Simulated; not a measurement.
Computed with DFT PBE, scalar-relativistic, plane waves, PAW. All cells share a 420 eV cutoff and Γ-centred k meshes spaced at most about 0.3 Å⁻¹ (about 0.25 or finer for metals, 2π included). No spin polarisation.

Each guess is relaxed in cell and atoms at zero pressure, on a coarse mesh first where it starts far from rest and then on a converged one. The steps can't lower the symmetry of the start, but it can rise. Energies are static (0 K, no zero-point motion).

Two unrelaxed guesses for MoW2:

A.

```yaml
crystal:
  lattice:
    - [-1.45845, 2.06256, 4.37535]
    - [1.45845, -2.06256, 4.37535]
    - [1.45845, 2.06256, -4.37535]
  atoms:
    - { symbol: Mo, position: [0.00000, 0.00000, 0.00000] }
    - { symbol: W, position: [0.66667, 0.66667, 0.00000] }
    - { symbol: W, position: [0.33333, 0.33333, 0.00000] }
```

B.

```yaml
crystal:
  lattice:
    - [4.63029, 0.00000, 0.00000]
    - [-2.31515, 4.00995, 0.00000]
    - [0.00000, 0.00000, 2.83546]
  atoms:
    - { symbol: Mo, position: [0.00000, 0.00000, 0.00000] }
    - { symbol: W, position: [0.33333, 0.66667, 0.33333] }
    - { symbol: W, position: [0.66667, 0.33333, 0.66667] }
```

**Question.** Do they relax into the same structure? If not, which is lower?

**Answer.** No. B ends lower, by 0.37 eV/atom. A: Immm at 17.5 Å³/atom → Immm at 16.4 Å³/atom; B: P-3m1 at 17.5 Å³/atom → P-3m1 at 16.0 Å³/atom. Counting all near atoms (those within 1.25 times the shortest distance at each site; a plus sign parts nearer from farther groups), the end of A has Mo 4+8, W 4+8 and the end of B has Mo 8+6, W 8+6. End of A. Conventional cell: a = 2.672 Å, b = 4.594 Å, c = 8.007 Å. Mo has 2 W at 2.66 Å, 2 Mo at 2.67 Å and 8 W at 2.98 Å; W is surrounded by 1 Mo at 2.66 Å, 3 W at 2.67–2.69 Å, 4 W at 2.96 Å and 4 Mo at 2.98 Å. End of B. Conventional cell: a = 4.491 Å, c = 2.751 Å. Mo is surrounded by 6 W at 2.75 Å, 2 Mo at 2.75 Å and 6 W at 3.18 Å; around W lie 3 Mo at 2.75 Å, 5 W at 2.75 Å, 3 W at 3.17 Å and 3 Mo at 3.18 Å.

Cells without such a test can be saddle points. Shaken at random and relaxed again, the end of A falls into the end of B, 0.37 eV/atom lower, so it is a saddle point or a shallow minimum. Neither end is the lowest form computed: that has the MoSi2 (C11b) type, space group I4/mmm (No. 139) and lies 3 meV/atom below the better end. These runs have no spin–orbit coupling, which can matter for W.

Some structure types and database cells were kept out of the candidates from the start, so a known form may be missing.
